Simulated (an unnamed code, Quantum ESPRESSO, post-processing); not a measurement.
# Thickness dependence of honeycomb SiC, part 3 of 7

What does each added layer of honeycomb SiC bring in screening, and what does it do to the gap?

Quantum ESPRESSO 7.5; plane-wave DFT, PBE, GBRV ultrasoft pseudopotentials; geometry by the unnamed code with PAW datasets.

So far. Step 3 (Ground state, 1 layer: no field): The run needed 11 iterations to bring the estimated error under 1e-09 Ry. Step 6 (Potential by pp.x, 1 layer): The slope in the vacuum is 0.100 eV/Å for an applied 0.10 V/Å, as it should be.

## Step 7: Bands along a path, 1 layer: no field

The density is frozen and the levels are solved along a path.

The input, n1.f0.bands.in:

```
&control
  prefix = 'n1.f0.bands'
  outdir = './out'
  pseudo_dir = './pseudo'
  calculation = 'bands'
  tefield = .true.
  dipfield = .true.
/
&system
  ibrav = 0
  nat = 2
  ntyp = 2
  ecutwfc = 40
  ecutrho = 200
  occupations = 'smearing'
  smearing = 'fd'
  degauss = 0.004
  edir = 3
  emaxpos = 0.97
  eopreg = 0.04
  eamp = 0.0
  nbnd = 8
/
&electrons
  conv_thr = 1e-07
  mixing_beta = 0.4
  electron_maxstep = 120
  mixing_mode = 'local-TF'
/
ATOMIC_SPECIES
  C   12.0110  c_pbe_v1.2.uspp.F.UPF
  Si  28.0850  si_pbe_v1.uspp.F.UPF
CELL_PARAMETERS angstrom
  3.09662584232091 0.00000000000000 0.00000000000000
  -1.54831292116046 2.68175664546530 -0.00000000000000
  0.00000000000000 0.00000000000000 17.00000000000000
ATOMIC_POSITIONS crystal
  C   0.666666666667 0.333333333333 0.499999287030
  Si  0.333333333333 0.666666666667 0.500000712970
K_POINTS crystal_b
4
  0.0000000000 0.0000000000 0.0000000000 12
  0.5000000000 0.0000000000 0.0000000000 12
  0.3333333333 0.3333333333 0.0000000000 12
  0.0000000000 0.0000000000 0.0000000000 1
```

Launch:

```
$ cp -r out/n1.f0.save out/n1.f0.bands.save
$ cp out/n1.f0.xml out/n1.f0.bands.xml
$ OMP_NUM_THREADS=1 mpirun -n 2 pw.x -nk 2 -in n1.f0.bands.in > n1.f0.bands.out
```

The log of the run:

```text
[banner, memory and clock lines left out]
Program PWSCF v.7.5 starts

          URL

     Presently no symmetry can be used with electric field

     Atomic positions and unit cell read from directory:
     ./out/n1.f0.bands.save/

     G-vector sticks info

     bravais-lattice index     =            0
     lattice parameter (alat)  =       5.8518  a.u.
     unit-cell volume          =     952.6944 (a.u.)^3
     number of atoms/cell      =            2
     number of atomic types    =            2
     number of electrons       =         8.00
     number of Kohn-Sham states=            8
     kinetic-energy cutoff     =      40.0000  Ry
     charge density cutoff     =     200.0000  Ry
     Exchange-correlation= SLA  PW   PBE  PBE
                           (   1   4   3   4   0   0   0)

     celldm(1)=   5.851775  celldm(2)=   0.000000  celldm(3)=   0.000000
     celldm(4)=   0.000000  celldm(5)=   0.000000  celldm(6)=   0.000000

     crystal axes: (cart. coord. in units of alat)
               a(1) = (   1.000000   0.000000   0.000000 )
               a(2) = (  -0.500000   0.866025  -0.000000 )
               a(3) = (   0.000000   0.000000   5.489846 )

     reciprocal axes: (cart. coord. in units 2 pi/alat)
               b(1) = (  1.000000  0.577350 -0.000000 )
               b(2) = (  0.000000  1.154701  0.000000 )
               b(3) = ( -0.000000  0.000000  0.182154 )

     PseudoPot. # 1 for C  read from file:
     ./pseudo/c_pbe_v1.2.uspp.F.UPF
     Pseudo is Ultrasoft + core correction, Zval =  4.0
     Generated by new atomic code, or converted to UPF format
     Using radial grid of  721 points,  4 beta functions with:
                l(1) =   0
                l(2) =   0
                l(3) =   1
                l(4) =   1
     Q(r) pseudized with  8 coefficients,  rinner =    1.100   1.100   1.100

     PseudoPot. # 2 for Si read from file:
     ./pseudo/si_pbe_v1.uspp.F.UPF
     Pseudo is Ultrasoft + core correction, Zval =  4.0
     Generated by new atomic code, or converted to UPF format
     Using radial grid of  899 points,  6 beta functions with:
                l(1) =   0
                l(2) =   0
                l(3) =   1
                l(4) =   1
                l(5) =   2
                l(6) =   2
     Q(r) pseudized with  8 coefficients,  rinner =    0.900   0.900   0.900
                                                       0.900   0.900

     atomic species   valence    mass     pseudopotential
     C                 4.00    12.01100     C ( 1.00)
     Si                4.00    28.08500     Si( 1.00)

     No symmetry found

   Cartesian axes

     site n.     atom                  positions (alat units)
         1        C      tau(   1) = (   0.5000000   0.2886751   2.7449192  )
         2        Si     tau(   2) = (  -0.0000000   0.5773503   2.7449271  )

     number of k points=    37  Fermi-Dirac smearing, width (Ry)=  0.0040
                       cart. coord. in units 2pi/alat
        k(    1) = (   0.0000000   0.0000000   0.0000000), wk =   0.0540541
        k(    2) = (   0.0416667   0.0240563   0.0000000), wk =   0.0540541
        k(    3) = (   0.0833333   0.0481125   0.0000000), wk =   0.0540541
        k(    4) = (   0.1250000   0.0721688   0.0000000), wk =   0.0540541
        k(    5) = (   0.1666667   0.0962250   0.0000000), wk =   0.0540541
        k(    6) = (   0.2083333   0.1202813   0.0000000), wk =   0.0540541
        k(    7) = (   0.2500000   0.1443376   0.0000000), wk =   0.0540541
        k(    8) = (   0.2916667   0.1683938   0.0000000), wk =   0.0540541
        k(    9) = (   0.3333333   0.1924501   0.0000000), wk =   0.0540541
        k(   10) = (   0.3750000   0.2165064   0.0000000), wk =   0.0540541
        k(   11) = (   0.4166667   0.2405626   0.0000000), wk =   0.0540541
        k(   12) = (   0.4583333   0.2646189   0.0000000), wk =   0.0540541
        k(   13) = (   0.5000000   0.2886751   0.0000000), wk =   0.0540541
        k(   14) = (   0.4861111   0.3127314   0.0000000), wk =   0.0540541
        k(   15) = (   0.4722222   0.3367877   0.0000000), wk =   0.0540541
        k(   16) = (   0.4583333   0.3608439   0.0000000), wk =   0.0540541
        k(   17) = (   0.4444444   0.3849002   0.0000000), wk =   0.0540541
        k(   18) = (   0.4305556   0.4089564   0.0000000), wk =   0.0540541
        k(   19) = (   0.4166667   0.4330127   0.0000000), wk =   0.0540541
        k(   20) = (   0.4027778   0.4570690   0.0000000), wk =   0.0540541
        k(   21) = (   0.3888889   0.4811252   0.0000000), wk =   0.0540541
        k(   22) = (   0.3750000   0.5051815   0.0000000), wk =   0.0540541
        k(   23) = (   0.3611111   0.5292377   0.0000000), wk =   0.0540541
        k(   24) = (   0.3472222   0.5532940   0.0000000), wk =   0.0540541
        k(   25) = (   0.3333333   0.5773503   0.0000000), wk =   0.0540541
        k(   26) = (   0.3055556   0.5292377   0.0000000), wk =   0.0540541
        k(   27) = (   0.2777778   0.4811252   0.0000000), wk =   0.0540541
        k(   28) = (   0.2500000   0.4330127   0.0000000), wk =   0.0540541
        k(   29) = (   0.2222222   0.3849002   0.0000000), wk =   0.0540541
        k(   30) = (   0.1944444   0.3367877   0.0000000), wk =   0.0540541
        k(   31) = (   0.1666667   0.2886751   0.0000000), wk =   0.0540541
        k(   32) = (   0.1388889   0.2405626   0.0000000), wk =   0.0540541
        k(   33) = (   0.1111111   0.1924501   0.0000000), wk =   0.0540541
        k(   34) = (   0.0833333   0.1443376   0.0000000), wk =   0.0540541
        k(   35) = (   0.0555556   0.0962250   0.0000000), wk =   0.0540541
        k(   36) = (   0.0277778   0.0481125   0.0000000), wk =   0.0540541
        k(   37) = (   0.0000000   0.0000000   0.0000000), wk =   0.0540541

     Dense  grid:    45535 G-vectors     FFT dimensions: (  27,  27, 150)

     Smooth grid:    32583 G-vectors     FFT dimensions: (  24,  24, 135)

     The potential is recalculated from file :
     ./out/n1.f0.bands.save/charge-density

     negative rho (up, down):  4.990E-04 0.000E+00

     Adding external electric field

     Computed dipole along edir(3) :
        Dipole                0.0000 Ry au,          0.0000 Debye
        Dipole field          0.0000 Ry au,

        Potential amp.       -0.0000 Ry
        Total length         30.8403 bohr

     Starting wfcs are    8 randomized atomic wfcs

     Band Structure Calculation
     Davidson diagonalization with overlap

     ethr =  1.25E-09,  avg # of iterations = 54.1

     End of band structure calculation

          k = 0.0000 0.0000 0.0000 (  4031 PWs)   bands (ev):

   -16.5695  -6.6515  -4.2290  -4.2290   0.1731   1.7680   1.8612   3.1304

          k = 0.0417 0.0241 0.0000 (  4029 PWs)   bands (ev):

   -16.5409  -6.6216  -4.3609  -4.2643   0.2234   1.8011   1.8999   3.1801

          k = 0.0833 0.0481 0.0000 (  4023 PWs)   bands (ev):

   -16.4554  -6.5320  -4.7292  -4.3648   0.3613   1.8992   2.0133   3.2997

          k = 0.1250 0.0722 0.0000 (  4034 PWs)   bands (ev):

   -16.3137  -6.3834  -5.2726  -4.5165   0.5613   2.0588   2.1945   3.3759

          k = 0.1667 0.0962 0.0000 (  4038 PWs)   bands (ev):

   -16.1171  -6.1771  -5.9294  -4.7011   0.7997   2.2686   2.4298   3.2681

          k = 0.2083 0.1203 0.0000 (  4034 PWs)   bands (ev):

   -15.8675  -6.6516  -5.9154  -4.9005   1.0481   2.4872   2.6584   3.1431

          k = 0.2500 0.1443 0.0000 (  4046 PWs)   bands (ev):

   -15.5682  -7.4035  -5.6016  -5.0988   1.2503   2.5336   2.7261   3.3336

          k = 0.2917 0.1684 0.0000 (  4072 PWs)   bands (ev):

   -15.2244  -8.1576  -5.2837  -5.2415   1.3252   2.1395   2.8442   3.7565

          k = 0.3333 0.1925 0.0000 (  4082 PWs)   bands (ev):

   -14.8447  -8.8897  -5.4456  -4.8449   1.2668   1.5126   3.1668   4.2234

          k = 0.3750 0.2165 0.0000 (  4092 PWs)   bands (ev):

   -14.4452  -9.5728  -5.5776  -4.4296   0.8550   1.1551   3.6406   4.7749

          k = 0.4167 0.2406 0.0000 (  4088 PWs)   bands (ev):

   -14.0576 -10.1678  -5.6750  -4.0306   0.2612   1.0506   4.2008   5.3984

          k = 0.4583 0.2646 0.0000 (  4080 PWs)   bands (ev):

   -13.7469 -10.6047  -5.7346  -3.7158  -0.1773   0.9807   4.7760   6.0546

          k = 0.5000 0.2887 0.0000 (  4084 PWs)   bands (ev):

   -13.6205 -10.7735  -5.7547  -3.5898  -0.3455   0.9565   5.1103   6.1916

          k = 0.4861 0.3127 0.0000 (  4090 PWs)   bands (ev):

   -13.6137 -10.7656  -5.8078  -3.5818  -0.3420   1.0207   5.1177   6.2045

          k = 0.4722 0.3368 0.0000 (  4096 PWs)   bands (ev):

   -13.5932 -10.7423  -5.9604  -3.5580  -0.3319   1.2061   5.1397   6.2433

          k = 0.4583 0.3608 0.0000 (  4104 PWs)   bands (ev):

   -13.5595 -10.7038  -6.1947  -3.5189  -0.3163   1.4934   5.1758   6.2551

          k = 0.4444 0.3849 0.0000 (  4086 PWs)   bands (ev):

   -13.5134 -10.6512  -6.4883  -3.4653  -0.2973   1.8576   5.2252   5.9902

          k = 0.4306 0.4090 0.0000 (  4090 PWs)   bands (ev):

   -13.4561 -10.5859  -6.8189  -3.3984  -0.2776   2.2725   5.2869   5.6497

          k = 0.4167 0.4330 0.0000 (  4096 PWs)   bands (ev):

   -13.3893 -10.5100  -7.1665  -3.3202  -0.2610   2.7117   5.2836   5.3601

          k = 0.4028 0.4571 0.0000 (  4082 PWs)   bands (ev):

   -13.3155 -10.4269  -7.5129  -3.2334  -0.2516   3.1487   4.9309   5.4444

          k = 0.3889 0.4811 0.0000 (  4084 PWs)   bands (ev):

   -13.2384 -10.3421  -7.8401  -3.1423  -0.2529   3.5543   4.6177   5.5406

          k = 0.3750 0.5052 0.0000 (  4094 PWs)   bands (ev):

   -13.1630 -10.2637  -8.1287  -3.0528  -0.2669   3.8971   4.3617   5.6493

          k = 0.3611 0.5292 0.0000 (  4074 PWs)   bands (ev):

   -13.0963 -10.2022  -8.3561  -2.9733  -0.2914   4.1489   4.1748   5.7654

          k = 0.3472 0.5533 0.0000 (  4076 PWs)   bands (ev):

   -13.0478 -10.1678  -8.5001  -2.9155  -0.3176   4.0630   4.2949   5.8667

          k = 0.3333 0.5774 0.0000 (  4086 PWs)   bands (ev):

   -13.0290 -10.1596  -8.5479  -2.8930  -0.3304   4.0266   4.3401   5.9108

          k = 0.3056 0.5292 0.0000 (  4090 PWs)   bands (ev):

   -13.1237 -10.1375  -8.3911  -3.0024  -0.2454   4.1573   4.1977   5.7011

          k = 0.2778 0.4811 0.0000 (  4088 PWs)   bands (ev):

   -13.4158  -9.9594  -8.0247  -3.3262   0.0462   3.8545   4.4943   5.2054

          k = 0.2500 0.4330 0.0000 (  4086 PWs)   bands (ev):

   -13.8447  -9.5881  -7.5527  -3.7865   0.5166   3.3990   4.6601   4.8947

          k = 0.2222 0.3849 0.0000 (  4088 PWs)   bands (ev):

   -14.3264  -9.0690  -7.0265  -4.2960   1.1031   2.8874   4.1807   4.8094

          k = 0.1944 0.3368 0.0000 (  4090 PWs)   bands (ev):

   -14.8048  -8.4462  -6.4799  -4.7993   1.7432   2.3640   3.7991   4.2602

          k = 0.1667 0.2887 0.0000 (  4062 PWs)   bands (ev):

   -15.2483  -7.7511  -5.9426  -5.2652   1.8638   2.3341   3.4620   3.7876

          k = 0.1389 0.2406 0.0000 (  4068 PWs)   bands (ev):

   -15.6396  -7.0098  -5.6760  -5.4442   1.4096   2.5929   3.0423   3.5990

          k = 0.1111 0.1925 0.0000 (  4028 PWs)   bands (ev):

   -15.9686  -6.2514  -6.0213  -5.0121   1.0139   2.4120   2.6365   3.5737

          k = 0.0833 0.1443 0.0000 (  4038 PWs)   bands (ev):

   -16.2292  -6.2947  -5.5168  -4.6678   0.6822   2.1515   2.3063   3.5227

          k = 0.0556 0.0962 0.0000 (  4038 PWs)   bands (ev):

   -16.4176  -6.4922  -4.8691  -4.4222   0.4194   1.9424   2.0633   3.3561

          k = 0.0278 0.0481 0.0000 (  4029 PWs)   bands (ev):

   -16.5314  -6.6116  -4.4028  -4.2768   0.2396   1.8120   1.9127   3.1960

          k = 0.0000 0.0000 0.0000 (  4031 PWs)   bands (ev):

   -16.5695  -6.6515  -4.2290  -4.2290   0.1731   1.7680   1.8612   3.1304

     XML data file, pseudopotentials, collected wavefunctions

```

Read from the output:

- dipole along the normal: 0 e·Å
- valence top, on the run's zero: -2.893 eV
- conduction bottom, on the run's zero: -0.3455 eV
- gap by band count: 2.548 eV

Band numbers count within the set of bands kept for display. The electronic bands at the labelled points (eV, zero at the highest filled level of the SCF mesh; v1 is the highest filled band, c1 the lowest empty one):

```tsv
point	v3	v2	v1	c1	c2	c3	c4
Γ	-3.76	-1.34	-1.34	3.07	4.66	4.75	6.02
halfway	-4.51	-2.71	-2.21	4.14	5.43	5.62	6.23
M	-7.88	-2.86	-0.70	2.55	3.85	8.00	9.08
halfway	-7.62	-4.27	-0.43	2.63	5.60	8.18	8.25
K	-7.27	-5.65	0.00	2.56	6.92	7.23	8.80
halfway	-4.86	-3.05	-2.37	4.76	5.23	6.36	6.68
Γ	-3.76	-1.34	-1.34	3.07	4.66	4.75	6.02
```

The electronic bands as a text plot (rows in eV, shown from -7.9 to 6.0 only):

```
    5.7 |+       +++++             +            ++    ++++      +
    5.2 |   ++++++++++            +               ++++  ++++++
    4.6 |++++         ++        ++                ++++++    +++++
    4.0 |        +++++++++++++++                ++      ++
    3.4 |   +++++        ++                   ++          ++++++
    2.8 |+++               ++ ++++++++++++++++                  +
    2.3 |                    +
    1.7 |
    1.1 |
    0.5 |
   -0.1 |                           ********
   -0.6 |                  *********        ****
   -1.2 |****            **                     **            ***
   -1.8 |   ******    ***                         **      ******
   -2.4 |    **   ******                            ********
   -3.0 |      *****    ********                    ******
   -3.5 |*********              **                **    *********
   -4.1 |                         **            **    **
   -4.7 |         **                **        **    **
   -5.3 |           **                **  ****    **
   -5.9 |             **                **
   -6.4 |               *                     ****
   -7.0 |                **             ******
   -7.6 |                  *************
         Γ                   M           K                      Γ
```

Along this path the valence top lies at K and the conduction bottom at M.

## Step 8: Polarisability from the dipole between 0 and 0.1 V/A, 1 layer

Numbers from this step:

| Property | Result |
| --- | --- |
| change of slope in the vacuum | 0.10000 eV/Å |
| polarisability a cell | 1.814 Å³ |
| sheet polarisability 4πα/A | 2.745 Å |

Table of change of the potential energy, second field less first by z:

```tsv
z (Å)	change of the potential energy, second field less first (eV)
0	-0.356
1	-0.612
2	-0.512
3	-0.412
4	-0.312
5	-0.213
6	-0.115
7	-0.0323
8	-0.00301
9	0.00299
10	0.0328
11	0.116
12	0.214
13	0.314
14	0.414
15	0.514
16	0.614
```

(Continued in part 4 of 7.)

[Logs are printed without paths, hosts, clocks, repeated set-up lines and the standing remarks that a program may print on its own settings, such as how far it seeks lower states.]

[Hosts, paths, dates, database ids (printed as entryN), source tags and the programs' standing remarks are cut or masked in the printed files.]

[Maps of the electrostatic potential energy from the unnamed code leave out the sawtooth potential of an applied field or a dipole correction, so their vacuum need not be flat; planar profiles and work functions include it.]
